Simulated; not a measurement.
# Relaxation of CuO, part 2 of 2

The start is CuO, a borrowed structure type, volume estimated. Where does it settle when we relax cell and atoms, and what is it like there?

DFT, LDA, spin-orbit coupling, plane waves, PAW. Relaxing cell and atoms. Earlier steps stand in the parts before.

## Step 3: The log goes on

The log, continued:

```text
SCF iter   9: F=-7109.736920 eV  HF=-7109.736920 eV  |F-HF|=1.17e-10  |Δ(HF+E_count)|=   1.22e-9  Δρ=1.16e-6  dr2=1.95e-10  dr2_m=1.14e-10  ethr=5.35e-12  |M|=9.51e-6 ∫|m|=1.24e-5 μB  |m|>n=0.0e0 m-floor=0.0e0 τ_xc=5.9e-28  β_m=0.98  ⟨swp⟩=4.0  Hψ=19985  notcnv=0
SCF iter  10: F=-7109.736920 eV  HF=-7109.736920 eV  |F-HF|=2.73e-12  |Δ(HF+E_count)|=  2.82e-11  Δρ=1.38e-7  dr2=1.05e-13  dr2_m=1.62e-12  ethr=1.00e-12  |M|=1.33e-6 ∫|m|=1.56e-6 μB  |m|>n=0.0e0 m-floor=0.0e0 τ_xc=7.2e-30  ⟨swp⟩=3.9  Hψ=17520  notcnv=0
the starting moments were not kept: the SCF closed with an absolute magnetisation of 1.5e-6 μB, where they sum to 1 μB in size (1 site). That is at most 0.1 of that sum. Measured as dr2_m measures the in/out step, that magnetisation stands 2.8e-12 eV from none, at or under the dr2_threshold of 2.0e-7 eV: it is no larger than a step whose dr2_m would equal this threshold.
SCF 2 converged in 10 iterations: F = -7109.736920 eV  dr2 = 1.05e-13
relax step   2: F+E_penalty+E_count = -7109.73692029 eV  Δ(F+E_penalty+E_count) = -1.481e-1 eV  max|allowed force component| = 3.102e-25 eV/Å  Δτ_max = 0.0000 Å  P = -10.661 GPa  Ω = 18.542 Å³  energy of the carried Pulay correction = +8.602e-3 eV  (10 SCF iters, dr2 threshold 2.00e-7 eV, accepted)
Crystal: 2 atoms, lattice volume = 17.369 Å³
Basis set: ecut = 420 eV, 331 PW (Γ)
Projection manifold: j_resolved (fully-relativistic pseudo-atomic orbitals)
iter 1 solved again at ethr=7.02e-5 eV; its pass at ethr=3.10e-3 eV (dr2=1.75e-2 eV) is discarded
SCF iter   1: F=—  HF=-7109.777685 eV  |F-HF|=—  |Δ(HF+E_count)|=         —  Δρ=1.16e-2  dr2=1.75e-2  dr2_m=3.22e-3  ethr=7.02e-5  |M|=5.27e-3 ∫|m|=5.27e-3 μB  |m|>n=0.0e0 m-floor=0.0e0 τ_xc=1.0e-19  β_m=0.30  ⟨swp⟩=1.9  Hψ=18254  notcnv=0
preconditioner: auto → none  [metal: Δε(μ)=0.063 eV  Ē_g=15.320 eV  σ=0.100 eV  W_gap=0.16  n_scr=8 (ndim 8)  ℏωp=36.7 eV  f_vac=0.000  D(μ)=1.12/eV (n_scr^D=14)]
SCF iter   2: F=—  HF=-7109.775886 eV  |F-HF|=—  |Δ(HF+E_count)|=   1.80e-3  Δρ=5.23e-3  dr2=3.66e-3  dr2_m=1.65e-3  ethr=7.00e-5  |M|=3.95e-3 ∫|m|=3.95e-3 μB  |m|>n=0.0e0 m-floor=0.0e0 τ_xc=5.9e-20  β_m=0.27  ⟨swp⟩=2.0  Hψ=6726  notcnv=0
SCF iter   3: F=—  HF=-7109.775215 eV  |F-HF|=—  |Δ(HF+E_count)|=   6.71e-4  Δρ=3.74e-3  dr2=1.87e-4  dr2_m=1.11e-3  ethr=1.46e-5  |M|=3.52e-3 ∫|m|=3.52e-3 μB  |m|>n=0.0e0 m-floor=0.0e0 τ_xc=3.7e-20  β_m=0.41  ⟨swp⟩=2.0  Hψ=5474  notcnv=0
SCF iter   4: F=—  HF=-7109.775675 eV  |F-HF|=—  |Δ(HF+E_count)|=   4.60e-4  Δρ=1.31e-3  dr2=5.90e-5  dr2_m=1.37e-4  ethr=7.48e-7  |M|=1.84e-3 ∫|m|=1.84e-3 μB  |m|>n=0.0e0 m-floor=0.0e0 τ_xc=4.1e-21  β_m=0.42  ⟨swp⟩=2.1  Hψ=6993  notcnv=0
SCF iter   5: F=—  HF=-7109.775731 eV  |F-HF|=—  |Δ(HF+E_count)|=   5.62e-5  Δρ=2.97e-4  dr2=9.72e-6  dr2_m=2.60e-6  ethr=2.36e-7  |M|=8.62e-4 ∫|m|=8.62e-4 μB  |m|>n=0.0e0 m-floor=0.0e0 τ_xc=4.3e-23  β_m=0.64  ⟨swp⟩=2.0  Hψ=6364  notcnv=0
SCF iter   6: F=—  HF=-7109.775731 eV  |F-HF|=—  |Δ(HF+E_count)|=   6.80e-8  Δρ=4.53e-5  dr2=1.74e-8  dr2_m=1.63e-7  ethr=8.00e-10  |M|=3.46e-4 ∫|m|=3.68e-4 μB  |m|>n=0.0e0 m-floor=0.0e0 τ_xc=9.6e-25  β_m=0.82  ⟨swp⟩=7.1  Hψ=25009  notcnv=0
iter 7 did not close the SCF: its close was put off for a magnetic moment that had not settled (scf_convergence_deferred on its scf_iter line)
SCF iter   7: F=-7109.775731 eV  HF=-7109.775731 eV  |F-HF|=1.06e-8  |Δ(HF+E_count)|=   6.11e-8  Δρ=2.18e-5  dr2=2.00e-8  dr2_m=3.80e-8  ethr=6.95e-11  |M|=1.62e-4 ∫|m|=1.88e-4 μB  |m|>n=0.0e0 m-floor=0.0e0 τ_xc=7.2e-26  β_m=0.91  ⟨swp⟩=6.0  Hψ=19825  notcnv=0
iter 8 did not close the SCF: its close was put off for a magnetic moment that had not settled (scf_convergence_deferred on its scf_iter line)
SCF iter   8: F=-7109.775731 eV  HF=-7109.775731 eV  |F-HF|=3.27e-11  |Δ(HF+E_count)|=   1.20e-8  Δρ=3.39e-6  dr2=5.32e-10  dr2_m=9.16e-10  ethr=6.95e-11  |M|=2.03e-5 ∫|m|=3.09e-5 μB  |m|>n=0.0e0 m-floor=0.0e0 τ_xc=3.7e-27  β_m=0.96  ⟨swp⟩=5.0  Hψ=20758  notcnv=0
SCF iter   9: F=-7109.775731 eV  HF=-7109.775731 eV  |F-HF|=4.37e-11  |Δ(HF+E_count)|=  4.73e-10  Δρ=7.30e-7  dr2=7.53e-11  dr2_m=3.72e-11  ethr=2.13e-12  |M|=4.44e-6 ∫|m|=6.04e-6 μB  |m|>n=0.0e0 m-floor=0.0e0 τ_xc=1.4e-28  ⟨swp⟩=4.0  Hψ=19118  notcnv=0
the starting moments were not kept: the SCF closed with an absolute magnetisation of 6.0e-6 μB, where they sum to 1 μB in size (1 site). That is at most 0.1 of that sum. Measured as dr2_m measures the in/out step, that magnetisation stands 3.8e-11 eV from none, at or under the dr2_threshold of 2.0e-7 eV: it is no larger than a step whose dr2_m would equal this threshold.
SCF 3 converged in 9 iterations: F = -7109.775731 eV  dr2 = 7.53e-11
relax step   3: F+E_penalty+E_count = -7109.77573114 eV  Δ(F+E_penalty+E_count) = -3.881e-2 eV  max|allowed force component| = 8.272e-25 eV/Å  Δτ_max = 0.0000 Å  P = +3.054 GPa  Ω = 17.369 Å³  energy of the carried Pulay correction = +1.652e-2 eV  (9 SCF iters, dr2 threshold 2.00e-7 eV, accepted)
[... 16 lines left out ...]
relax step   4: F+E_penalty+E_count = -7109.77612952 eV  Δ(F+E_penalty+E_count) = -3.984e-4 eV  max|allowed force component| = 2.688e-24 eV/Å  Δτ_max = 0.0000 Å  P = -0.280 GPa  Ω = 17.617 Å³  energy of the carried Pulay correction = +1.480e-2 eV  (8 SCF iters, dr2 threshold 2.00e-7 eV, accepted)
[... 16 lines left out ...]
relax step   5: F+E_penalty+E_count = -7109.77629342 eV  Δ(F+E_penalty+E_count) = -1.639e-4 eV  max|allowed force component| = 1.137e-24 eV/Å  Δτ_max = 0.0000 Å  P = -0.006 GPa  Ω = 17.596 Å³  energy of the carried Pulay correction = +1.495e-2 eV  (7 SCF iters, dr2 threshold 1.96e-7 eV, accepted)
[... 13 lines left out ...]
relax step   6: F+E_penalty+E_count = -7109.76687028 eV  Δ(F+E_penalty+E_count) = +9.423e-3 eV  max|allowed force component| = 3.102e-25 eV/Å  Δτ_max = 0.0000 Å  P = -0.748 GPa  Ω = 17.596 Å³  stress off target by 7.48e-1 GPa  SCF on the basis re-selected at this cell (its energy is not comparable with the rows above)  (7 SCF iters)
[... 18 lines left out ...]
relax step   7: F+E_penalty+E_count = -7109.76741351 eV  Δ(F+E_penalty+E_count) = -5.432e-4 eV  max|allowed force component| = 4.136e-25 eV/Å  Δτ_max = 0.0000 Å  P = +0.014 GPa  Ω = 17.538 Å³  energy of the carried Pulay correction = +4.111e-4 eV  (8 SCF iters, dr2 threshold 2.00e-7 eV, accepted)
Projection manifold: j_resolved (fully-relativistic pseudo-atomic orbitals)
iter 1 solved again at ethr=2.47e-7 eV; its pass at ethr=3.10e-3 eV (dr2=6.18e-5 eV) is discarded
SCF iter   1: F=—  HF=-7109.766858 eV  |F-HF|=—  |Δ(HF+E_count)|=         —  Δρ=5.30e-5  dr2=7.50e-8  dr2_m=2.52e-12  ethr=2.47e-7  |M|=9.86e-7 ∫|m|=1.51e-6 μB  |m|>n=0.0e0 m-floor=0.0e0 τ_xc=7.4e-29  β_m=0.30  ⟨swp⟩=2.5  Hψ=29735  notcnv=0
preconditioner: auto → none  [metal: Δε(μ)=0.076 eV  Ē_g=15.241 eV  σ=0.100 eV  W_gap=0.19  n_scr=8 (ndim 8)  ℏωp=36.6 eV  f_vac=0.000  D(μ)=1.10/eV (n_scr^D=14)]
SCF iter   2: F=—  HF=-7109.766861 eV  |F-HF|=—  |Δ(HF+E_count)|=   3.54e-6  Δρ=3.33e-5  dr2=2.87e-8  dr2_m=1.61e-12  ethr=3.00e-10  |M|=8.92e-7 ∫|m|=1.32e-6 μB  |m|>n=0.0e0 m-floor=0.0e0 τ_xc=4.8e-29  β_m=0.42  ⟨swp⟩=2.1  Hψ=6760  notcnv=0
SCF iter   3: F=—  HF=-7109.766861 eV  |F-HF|=—  |Δ(HF+E_count)|=   3.41e-9  Δρ=2.11e-5  dr2=2.04e-8  dr2_m=8.80e-13  ethr=1.15e-10  |M|=7.03e-7 ∫|m|=9.95e-7 μB  |m|>n=0.0e0 m-floor=0.0e0 τ_xc=2.2e-29  β_m=0.42  ⟨swp⟩=2.0  Hψ=5366  notcnv=0
SCF iter   4: F=—  HF=-7109.766861 eV  |F-HF|=—  |Δ(HF+E_count)|=   1.97e-9  Δρ=5.21e-6  dr2=1.52e-9  dr2_m=4.07e-13  ethr=8.15e-11  |M|=5.14e-7 ∫|m|=6.82e-7 μB  |m|>n=0.0e0 m-floor=0.0e0 τ_xc=7.3e-30  β_m=0.40  ⟨swp⟩=2.2  Hψ=5977  notcnv=0
SCF iter   5: F=-7109.766861 eV  HF=-7109.766861 eV  |F-HF|=4.55e-12  |Δ(HF+E_count)|=  7.55e-11  Δρ=9.41e-7  dr2=3.53e-11  dr2_m=2.20e-13  ethr=1.00e-12  |M|=3.89e-7 ∫|m|=4.97e-7 μB  |m|>n=0.0e0 m-floor=0.0e0 τ_xc=7.6e-31  ⟨swp⟩=4.1  Hψ=18736  notcnv=0
the starting moments were not kept: the SCF closed with an absolute magnetisation of 4.9e-7 μB, where they sum to 1 μB in size (1 site). That is at most 0.1 of that sum. Measured as dr2_m measures the in/out step, that magnetisation stands 2.8e-13 eV from none, at or under the dr2_threshold of 1.0e-10 eV: it is no larger than a step whose dr2_m would equal this threshold.
SCF 8 converged in 5 iterations: F = -7109.766861 eV  dr2 = 3.53e-11
relax step   8: F+E_penalty+E_count = -7109.76686108 eV  Δ(F+E_penalty+E_count) = +5.524e-4 eV  max|allowed force component| = 1.551e-25 eV/Å  Δτ_max = 0.0000 Å  P = -0.005 GPa  Ω = 17.538 Å³  stress off target by 5.47e-3 GPa  SCF on the basis re-selected at this cell (its energy is not comparable with the rows above)  (5 SCF iters)
basis re-selected at this cell: Δ(F+E_penalty+E_count) = +5.524e-4 eV, ΔP = -0.020 GPa vs the last step (what re-selecting the basis moved, of the pressure what is left beyond the Pulay correction that the steps carried, after the strain that the cell walked since its last selection, with what the two solves' SCF thresholds leave and, on support functions, any second-order correction that the steps lacked; it is no measure of the basis error at this ecutwfc). This SCF's stress stands 5.47e-3 GPa from its target on what of the cell is left free (relax.cell.stress_tol is 5.00e-2 GPa) and its largest allowed force component is 1.55e-25 eV/Å (relax.f_tol is 1.00e-2 eV/Å): within both
SCF converged after 5 iterations
Magnetization: |M| = 0.0000 μB,  M = (+0.0000, +0.0000, +0.0000) μB
Absolute magnetization: 0.0000 μB (∫|m|, with the PAW one-centre terms)
  site 0: m = (+0.0000, +0.0000, +0.0000) μB, |m| = 0.0000 μB  (R = 0.85 Å)
  site 1: m = (+0.0000, +0.0000, +0.0000) μB, |m| = 0.0000 μB  (R = 0.85 Å)
Free energy (F): -7109.766861 eV
Harris-Foulkes:  -7109.766861 eV  (|F-HF|=4.55e-12)
Internal energy: -7109.728111 eV  (E = F + TS)
E sigma→0 (E₀):  -7109.747486 eV
Entropy (-TS):   -0.038750 eV (-19.375 meV/atom)
Fermi energy:    14.464557 eV
--- Per-component energies (eV) ---
  E_band       = -365.479016
  E_kinetic    = 472.235052
  E_local      = -4446.550186  (includes V_loc(G=0)·N_el)
  E_nonlocal   = 448.365034
  E_hartree    = 1929.325150
  E_xc         = -160.731522
  E_vxc        = -207.648759  (∫ρ·V_xc dr)
  E_paw        = -1741.645943  (= ΣΔE_a)
  E_vpaw       = -490.533065  (= ΣTr[D̂ρ^β])
  E_aug_tail   = 0.002619  (compensation charges beyond the density's cutoff)
  E_ewald      = -3611.277479
  E_core_change = 0.549165  (= ΣΔE_core)
  E_smearing   = -0.038750  (= −TS)
  E_closure    = -0.000000  (closes the sum)
  Σ components = -7109.766861   (vs F -7109.766861, Δ=0.00e0)
--- Forces (eV/Å), atoms counted from 1 ---
  atom   1  O      0.00000000     0.00000000     0.00000000
  atom   2  Cu     0.00000000     0.00000000     0.00000000
  max |Σ_I F_I| component: 5.17e-25 eV/Å
--- Stress (GPa, compression-positive) ---
       -0.005472      -0.000001      -0.000000
       -0.000001      -0.005472       0.000000
       -0.000000       0.000000      -0.005471
  P = ⅓ Tr σ = -0.0055 GPa (-0.055 kbar)
--- Band table (eV; the first three rows and the last of 125) ---
  k-point 0: bands = ["-97.0569", "-97.0569", "-56.6475", "-56.6475", "-54.0400", "-54.0400", "-54.0400", "-54.0400", "-5.6634", "-5.6634", "11.5643", "11.5643", "11.5643", "11.5643", "11.6958", "11.6958", "11.7477", "11.7477", "11.7477", "11.7477", "11.7763", "11.7763", "11.9784", "11.9784", "11.9784", "11.9784", "16.1949", "16.1949", "32.6533", "32.6533", "33.4431", "33.4431", "33.4431", "33.4431"]
  k-point 1: bands = ["-97.0567", "-97.0567", "-56.6485", "-56.6485", "-54.0422", "-54.0422", "-54.0405", "-54.0405", "-5.5058", "-5.5058", "10.4664", "10.4664", "10.7343", "10.7343", "10.7794", "10.7794", "11.7512", "11.7512", "11.7774", "11.7774", "12.1218", "12.1218", "12.9054", "12.9055", "12.9385", "12.9385", "17.0504", "17.0504", "30.0158", "30.0158", "32.8406", "32.8406", "32.9147", "32.9147"]
  k-point 2: bands = ["-97.0561", "-97.0561", "-56.6512", "-56.6512", "-54.0475", "-54.0475", "-54.0415", "-54.0415", "-5.0777", "-5.0777", "8.7257", "8.7257", "9.8608", "9.8608", "9.8981", "9.8981", "11.9546", "11.9546", "11.9784", "11.9784", "12.3591", "12.3591", "13.9121", "13.9121", "13.9512", "13.9512", "18.5952", "18.5952", "27.2330", "27.2330", "31.0482", "31.0482", "31.2160", "31.2160"]
  k-point 124: bands = ["-97.0542", "-97.0542", "-56.6594", "-56.6594", "-54.0585", "-54.0585", "-54.0502", "-54.0502", "-3.9235", "-3.9235", "7.5239", "7.5239", "9.5006", "9.5006", "9.9952", "9.9952", "11.2860", "11.2860", "12.5319", "12.5319", "12.6441", "12.6441", "12.7897", "12.7897", "13.0236", "13.0236", "20.6287", "20.6287", "25.3003", "25.3003", "26.2338", "26.2338", "30.9236", "30.9236"]
--- Relaxed structure (6 steps of the walk, 6 accepted, 2 SCFs on fresh bases) ---
  F+E_penalty+E_count = -7109.76686108 eV   max|allowed force component| = 1.551e-25 eV/Å   (the final SCF, on the basis selected at the relaxed cell)
  cell:  # Å, volume = 17.5381 Å³
    - [-1.1120429610882961e-7, 2.0621384860188208, 2.06213849401711]
    - [2.0621384860188208, -1.1120429610882961e-7, 2.06213849401711]
    - [2.0621383748145248, 2.0621383748145248, 2.9855695505247593e-36]
  atoms:
    - { symbol: O, position: [0.5, 0.5, 0.5] }
    - { symbol: Cu, position: [-1.8576371688124352e-37, 1.8576371688124352e-37, -1.857630497613032e-37] }
--- Löwdin populations: 2 sites ---
  site symbol       q [e]
     0      O      6.9149
     1     Cu     17.9694
  spilling = 0.004626 (of n_electrons = 25.000000)
--- Bader charges: 2 sites ---
  site symbol  charge [e]  shift [e]  m_x [muB]  m_y [muB]  m_z [muB]
     0      O     -1.0351     0.0040     0.0000     0.0000     0.0000
     1     Cu      1.0351     0.0040     0.0000     0.0000     0.0000
  estimated error of the sums over rays = 3.5e-4 e
```

Run time: 2.2 min. Hardware: 2 threads of Arm Neoverse V2, shared host; peak memory 0.51 GiB.

Relaxation path:

| step | energy from step 1 (eV/cell) | largest force component (eV/Å) | pressure (GPa) | volume (Å³) |
| --- | --- | --- | --- | --- |
| 1 | 0.0000 | 0.0000 | -21.44 | 19.90 |
| 2 | -0.1481 | 0.0000 | -10.66 | 18.54 |
| 3 | -0.1869 | 0.0000 | 3.05 | 17.37 |
| 4 | -0.1873 | 0.0000 | -0.28 | 17.62 |
| 5 | -0.1875 | 0.0000 | -0.01 | 17.60 |
| 6 | -0.1781 | 0.0000 | -0.75 | 17.60 |
| 7 | -0.1786 | 0.0000 | 0.01 | 17.54 |
| 8 | -0.1781 | 0.0000 | -0.01 | 17.54 |

Step 1 is the start. Steps 6, 8 repeat the geometry before on a plane-wave basis chosen anew for that cell, so the energy can jump there without any move; the table keeps such jumps.

| input's cell | before | after | change |
| --- | --- | --- | --- |
| a (Å) | 3.042 | 2.916 | -4.1 % |
| b (Å) | 3.042 | 2.916 | -4.1 % |
| c (Å) | 3.042 | 2.916 | -4.1 % |
| volume (Å³/atom) | 9.95 | 8.77 | -11.9 % |

## Step 4: Total and projected density of states

States per cell by energy window, from dos.tsv and pdos.tsv (Gaussian smearing of 0.1 eV; eV from the Fermi level):

| from | to | total | Cu d | O p |
| --- | --- | --- | --- | --- |
| -4.5 | -4.0 | 0.42 | 0.14 | 0.28 |
| -4.0 | -3.5 | 0.15 | 0.07 | 0.07 |
| -3.5 | -3.0 | 0.18 | 0.14 | 0.03 |
| -3.0 | -2.5 | 0.75 | 0.67 | 0.07 |
| -2.5 | -2.0 | 2.54 | 2.43 | 0.09 |
| -2.0 | -1.5 | 2.83 | 2.45 | 0.31 |
| -1.5 | -1.0 | 1.22 | 0.91 | 0.23 |
| -1.0 | -0.5 | 0.77 | 0.49 | 0.24 |
| -0.5 | 0.0 | 0.69 | 0.41 | 0.25 |
| 0.0 | 0.5 | 0.77 | 0.41 | 0.34 |
| 0.5 | 1.0 | 0.28 | 0.14 | 0.13 |
| 1.0 | 1.5 | 0.00 | 0.00 | 0.00 |
| 1.5 | 2.0 | 0.00 | 0.00 | 0.00 |
| 2.0 | 2.5 | 0.00 | 0.00 | 0.00 |
| 2.5 | 3.0 | 0.03 | 0.00 | 0.00 |
| 3.0 | 3.5 | 0.00 | 0.00 | 0.00 |

## Step 5: Atomic charges

By element, from the tables in the log (a charge is positive for electrons lost): Löwdin charges also hold the electrons that the projection spills.

| element | atoms | Bader charge (e) | Bader volume (Å³) | Löwdin charge (e) |
| --- | --- | --- | --- | --- |
| O | 1 | -1.04 | 9.2 | -0.92 |
| Cu | 1 | +1.04 | 8.4 | +1.03 |

Löwdin charges rest on a small set of atomic orbitals that misses 0.5 % of the electrons, so they need not add up to the cell's charge and can differ from Bader's even in sign.

## Step 6: Fields in real space

Maps in the plane spanned by b and c at height 0.500 along a (axes of the input's cell), one cell: b runs left to right (9 points from zero), c bottom to top (9 points), 60° apart. Inside the augmentation spheres the fields are the smooth ones. The potential's zero is the program's own.

Valence density. Ten steps from '0' (0.16 e/Å³) to '9' (7.10 e/Å³), finer at the low end (step k begins (100^(k/10) - 1)/99 of the way up):
```
012320000
024553100
035887410
025899730
003799852
001478853
000135542
000002321
000000000
```

Electrostatic energy of an electron. Values in eV, 9 rows by 9 columns:
```
 16.10  16.40  15.90  15.60  16.10  16.30  15.60  15.00  15.20
 15.70  15.90  14.20   4.97   8.77  15.90  16.00  15.30  15.00
 15.80  15.60   4.97 -20.60 -24.00 -11.80  15.20  16.00  15.60
 16.20  16.10   8.77 -24.00 -44.00 -35.10 -11.80  15.90  16.30
 16.20  16.30  15.90 -11.80 -35.10 -44.00 -24.00   8.77  16.10
 15.80  15.60  16.00  15.20 -11.80 -24.00 -20.60   4.97  15.60
 15.70  15.00  15.30  16.00  15.90   8.77   4.97  14.20  15.90
 16.10  15.20  15.00  15.60  16.30  16.10  15.60  15.90  16.40
 16.30  16.10  15.70  15.80  16.20  16.20  15.80  15.70  16.10
```

Atoms within 0.2 Å of the plane, in fractions of b and c: O at (0.50, 0.50).

## Step 7: Summary of results

The summary covers parts 1 to 2.

| quantity | value |
| --- | --- |
| moves | 5 |
| energy gained | 94.0 meV/atom |
| largest move | 0.00 Å |
| space group (0.01 Å), before / after | Fm-3m / Fm-3m |
| cell | a = 2.916 Å, b = 2.916 Å, c = 2.916 Å, α = 60.00°, β = 60.00°, γ = 60.00° |
| volume | 8.77 Å³/atom (-11.9 %) |
| pressure at the end | -0.01 GPa |
| formation energy (elements from separate runs) | -0.66 eV/atom |
| character | metal |
| density of states, mean within 0.25 eV of the Fermi level | 1.1 per eV per cell |
| Bader charges | O -1.04, Cu +1.04 e |
| moments | none |

The volume shrank by 11.9 %, and the atoms end where they began within the cell; the energy fell by 94.0 meV per atom. The run held to 4 symmetry operations, so a lower structure without them is not ruled out. The cell is metallic; within 0.25 eV of the Fermi level the density of states averages 1.1 per eV per cell, mostly Cu d (54 %) and O p (43 %). Set against separate runs on the elements (O2 molecule, Cu fcc), it forms at -0.66 eV per atom, so it is bound against them, though other compounds may compete. By Bader's partition Cu gives up most (+1.04 e) and O takes most (-1.04 e).

Keep in mind: a 3d oxide or halide that comes out metallic without a U or exact exchange, which may be an insulator in nature.
